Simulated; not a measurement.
# Sb7S (R-3m)

Theory: DFT PBE, scalar-relativistic, plane waves, PAW.

Cutoff 420 eV; k points 6×6×6 on the computed 16-atom cell (Γ-centred); Gaussian smearing, width 0.10 eV; no spin polarisation.

The structure is relaxed at this level of theory with its symmetry kept, and needn't be the ground state of this composition.

```
Sb S
1.0
     4.34814    2.51040    7.43957
    -4.34814    2.51040    7.43957
     0.00000   -5.02080    7.43957
Sb S
14 2
Cartesian
  2.2031 1.2720 6.3422
  -2.1945 1.2670 12.2235
  0.0000 -2.5440 6.3422
  0.0000 0.0000 13.7609
  2.1945 1.2670 12.2235
  -2.2031 1.2720 6.3422
  0.0000 -2.5340 12.2235
  -2.1945 -1.2670 10.0952
  0.0000 2.5440 15.9765
  0.0000 0.0000 8.5578
  2.1945 -1.2670 10.0952
  2.2031 -1.2720 15.9765
  0.0000 2.5340 10.0952
  -2.2031 -1.2720 15.9765
  0.0000 0.0000 20.1293
  0.0000 0.0000 2.1894
```

* Space group: R-3m (No. 166)
* Volume per atom: 30.45 Å³
* Formation energy from the elements' standard states (uncorrected): +0.047 eV/atom
* Kohn–Sham band gap: none (metal)
* Density of states at the Fermi level: 7.0 states/eV per cell
* Orbital (Löwdin) character within 0.5 eV of the Fermi level: Sb 5p 75 %, S 3p 10 %, Sb 5s 10 %

Spin-orbit coupling is left out, which matters for the bands of heavy elements.

The cell was found from a proposed guess, not taken from experiment. Löwdin shares on free-atom orbitals overweight diffuse shells.

Wall time of the runs with 16 atoms in the input, where recorded: PBE cell relaxation (2 runs), 5.5 to 29 min each; PBE single point, 23 min. They ran on one thread of Intel Xeon at 2.5 GHz (Skylake/Cascade Lake). The times give a sense of scale, and aren't a controlled comparison. The hosts were shared, and the program was a development build.
